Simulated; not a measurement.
Convergence notes, G0W0 on InGaP2 (ordering on zincblende)

InGaP2 as one 4-atom ordering (R3m) on the zincblende lattice, relaxed with r2SCAN; one-shot G0W0 without spin-orbit coupling. No spin polarisation and no zero-point or thermal motion; the cell was built from a prototype and may be hypothetical.

```cif
data_structure
_symmetry_space_group_name_H-M 'R3m:H'
_symmetry_Int_Tables_number 160
_cell_length_a 4.0148
_cell_length_b 4.0148
_cell_length_c 19.7548
_cell_angle_alpha 90.000
_cell_angle_beta 90.000
_cell_angle_gamma 120.000
_cell_volume 275.76
loop_
_atom_site_label
_atom_site_type_symbol
_atom_site_symmetry_multiplicity
_atom_site_Wyckoff_symbol
_atom_site_fract_x
_atom_site_fract_y
_atom_site_fract_z
_atom_site_occupancy
Ga1 Ga 3 a 0.00000 0.00000 0.00022 1
In1 In 3 a 0.33333 0.66667 0.16725 1
P1 P 3 a 0.33333 0.66667 0.29654 1
P2 P 3 a 0.00000 0.00000 0.11932 1
```

Gaps are read over the mesh points alone. G0W0 values are finite-basis, finite-mesh values.

| start | potentials | frequency model | mesh | empty bands | screening cutoff (eV) | Kohn-Sham gap (eV) | G0W0 gap (eV) | rough cost |
| --- | --- | --- | --- | --- | --- | --- | --- | --- |
| r2SCAN | PAW | contour deformation | 4×4×4 | 149 | 80 | 1.08 | 1.57 | 4 core-minutes |
| r2SCAN | PAW | contour deformation | 4×4×4 | 345 | 140 | 1.08 | 1.56 | 17 core-minutes |
| HSE06 | PAW | contour deformation | 4×4×4 | 345 | 140 | 1.52 | 1.74 | 25 core-minutes |
| LDA | PAW | contour deformation | 4×4×4 | 345 | 140 | 0.48 | 1.18 | 16 core-minutes |
| PBE | PAW | contour deformation | 4×4×4 | 345 | 140 | 0.68 | 1.30 | 15 core-minutes |

G0W0 moves the gap on the mesh from 1.08 eV (r2SCAN) to 1.56 eV (direct at Γ). Renormalisation factors Z lie between 0.75 and 0.79.

Raising bands and cutoff together moves the gap by -0.01 eV (80 to 140 eV); the last step is small, which bounds nothing strictly. Starting from HSE06 (1.52 eV against r2SCAN's 1.08 eV) gives 1.74 eV, +0.18 eV from G0W0@r2SCAN at the same screening cutoff. Starting from LDA (0.48 eV against r2SCAN's 1.08 eV) gives 1.18 eV, -0.38 eV from G0W0@r2SCAN at the same screening cutoff. Starting from PBE (0.68 eV against r2SCAN's 1.08 eV) gives 1.30 eV, -0.26 eV from G0W0@r2SCAN at the same screening cutoff. r2SCAN runs take a wave cutoff of 500 eV.

With a shallow d shell on the cation, G0W0 converges slowly in bands and cutoff, so these values are in doubt.

Hardware used for the timed runs behind this: 2 threads of Arm Neoverse V1. The hosts were shared with other jobs. The program was a development build.
